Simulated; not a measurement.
Geometry optimisation: input, command and trajectory.

```yaml
crystal:
  lattice:
    - [1.4186131547, 0.8190366868, 4.2845746268]
    - [-1.4186131547, 0.8190366868, 4.2845746268]
    - [0.0, -1.6380733735, 4.2845746268]
  atoms:
    - { symbol: Be, position: [0.75, 0.75, 0.75] }
    - { symbol: Be, position: [0.25, 0.25, 0.25] }
    - { symbol: Re, position: [0.0, 0.0, 0.0] }
basis:
  ecutwfc: 420
kpoints:
  mp_grid: { grid: [6, 6, 6] }
hamiltonian:
  xc: pbe
scf:
  occupations: { method: gaussian, width: 0.1 }
  lower_state_search: "off"
output:
  forces: true
  stress: true
  eigenvalues: true
relax:
  adjacent_minimum: "off"
  f_tol: 0.04
  max_steps: 70
  cell: { stress_tol: 0.4 }
```

```bash
dft run input.yaml --threads 1 --pin off --max-ram 2560MiB --backend cpu --events-out ev --progress --plain --runs-dir out
```

Level of theory: DFT PBE, scalar-relativistic, plane waves, PAW.

Of 17 frames 10 are shown, positions in Å and forces in eV/Å; the SCF threshold varies from step to step. Steps run on the plane waves of an earlier cell, with a Pulay correction in the pressure. The basis is chosen afresh for the last frame, the zero of the energies, and at times for earlier ones too; energy and pressure step there, also at an unchanged geometry. Here that happened at step 13 (-25 meV/atom, 2.7 GPa); the frames before carry an error of that size.

```xyz
3
Lattice="1.4186 0.8190 4.2846 -1.4186 0.8190 4.2846 0.0000 -1.6381 4.2846" Properties=species:S:1:pos:R:3:forces:R:3 pbc="T T T" step=1 free_energy_over_end_meV_per_atom=1821.76 pressure_GPa=90.57
Be    0.0000    0.0000    9.6403    0.0000    0.0000    8.6526
Be    0.0000    0.0000    3.2134    0.0000    0.0000   -8.6526
Re    0.0000    0.0000    0.0000    0.0000    0.0000    0.0000
3
Lattice="1.4645 0.8455 4.3827 -1.4645 0.8455 4.3827 0.0000 -1.6910 4.3827" Properties=species:S:1:pos:R:3:forces:R:3 pbc="T T T" step=3 free_energy_over_end_meV_per_atom=189.83 pressure_GPa=9.26
Be    0.0000    0.0000   10.2592    0.0000    0.0000    1.6965
Be    0.0000    0.0000    2.8889    0.0000    0.0000   -1.6965
Re    0.0000    0.0000    0.0000    0.0000    0.0000    0.0000
3
Lattice="1.4266 0.8237 4.6402 -1.4266 0.8237 4.6402 0.0000 -1.6473 4.6402" Properties=species:S:1:pos:R:3:forces:R:3 pbc="T T T" step=5 free_energy_over_end_meV_per_atom=110.50 pressure_GPa=1.94
Be    0.0000    0.0000   10.9784    0.0000    0.0000   -0.2731
Be    0.0000    0.0000    2.9423    0.0000    0.0000    0.2731
Re    0.0000    0.0000    0.0000    0.0000    0.0000    0.0000
3
Lattice="1.4247 0.8225 4.7242 -1.4247 0.8225 4.7242 0.0000 -1.6451 4.7242" Properties=species:S:1:pos:R:3:forces:R:3 pbc="T T T" step=6 free_energy_over_end_meV_per_atom=104.91 pressure_GPa=0.04
Be    0.0000    0.0000   11.1534    0.0000    0.0000   -0.0531
Be    0.0000    0.0000    3.0193    0.0000    0.0000    0.0531
Re    0.0000    0.0000    0.0000    0.0000    0.0000    0.0000
3
Lattice="1.3824 0.7981 5.1135 -1.3824 0.7981 5.1135 0.0000 -1.5963 5.1135" Properties=species:S:1:pos:R:3:forces:R:3 pbc="T T T" step=8 free_energy_over_end_meV_per_atom=79.99 pressure_GPa=-1.04
Be    0.0000    0.0000   12.0338    0.0000    0.0000    0.0802
Be    0.0000    0.0000    3.3066    0.0000    0.0000   -0.0802
Re    0.0000    0.0000    0.0000    0.0000    0.0000    0.0000
3
Lattice="1.3256 0.7653 5.5330 -1.3256 0.7653 5.5330 0.0000 -1.5307 5.5330" Properties=species:S:1:pos:R:3:forces:R:3 pbc="T T T" step=10 free_energy_over_end_meV_per_atom=37.83 pressure_GPa=1.54
Be    0.0000    0.0000   13.0024    0.0000    0.0000   -0.0248
Be    0.0000    0.0000    3.5965    0.0000    0.0000    0.0248
Re    0.0000    0.0000    0.0000    0.0000    0.0000    0.0000
3
Lattice="1.3362 0.7714 5.4781 -1.3362 0.7714 5.4781 0.0000 -1.5429 5.4781" Properties=species:S:1:pos:R:3:forces:R:3 pbc="T T T" step=12 free_energy_over_end_meV_per_atom=35.50 pressure_GPa=-0.12
Be    0.0000    0.0000   12.8758    0.0000    0.0000   -0.0204
Be    0.0000    0.0000    3.5585    0.0000    0.0000    0.0204
Re    0.0000    0.0000    0.0000    0.0000    0.0000    0.0000
3
Lattice="1.3362 0.7714 5.4781 -1.3362 0.7714 5.4781 0.0000 -1.5429 5.4781" Properties=species:S:1:pos:R:3:forces:R:3 pbc="T T T" step=13 free_energy_over_end_meV_per_atom=10.33 pressure_GPa=2.56
Be    0.0000    0.0000   12.8758    0.0000    0.0000   -0.0371
Be    0.0000    0.0000    3.5585    0.0000    0.0000    0.0371
Re    0.0000    0.0000    0.0000    0.0000    0.0000    0.0000
3
Lattice="1.3297 0.7677 5.7286 -1.3297 0.7677 5.7286 0.0000 -1.5354 5.7286" Properties=species:S:1:pos:R:3:forces:R:3 pbc="T T T" step=15 free_energy_over_end_meV_per_atom=1.72 pressure_GPa=-2.10
Be    0.0000    0.0000   13.4496    0.0000    0.0000   -0.1468
Be    0.0000    0.0000    3.7362    0.0000    0.0000    0.1468
Re    0.0000    0.0000    0.0000    0.0000    0.0000    0.0000
3
Lattice="1.3273 0.7663 5.6823 -1.3273 0.7663 5.6823 0.0000 -1.5327 5.6823" Properties=species:S:1:pos:R:3:forces:R:3 pbc="T T T" step=17 free_energy_over_end_meV_per_atom=0.00 pressure_GPa=0.22
Be    0.0000    0.0000   13.3346    0.0000    0.0000    0.0044
Be    0.0000    0.0000    3.7122    0.0000    0.0000   -0.0044
Re    0.0000    0.0000    0.0000    0.0000    0.0000    0.0000
```

The start puts this composition into another compound's structure type, which needn't suit it. At the end the space group is R-3m (tolerance 0.05 Å).

Time: 20 s on 1 thread of Arm Neoverse V1, with other jobs on the host, peak memory 0.29 GiB.

The k mesh is coarse. Spin–orbit coupling is left out, which can shift energies with elements as heavy as these.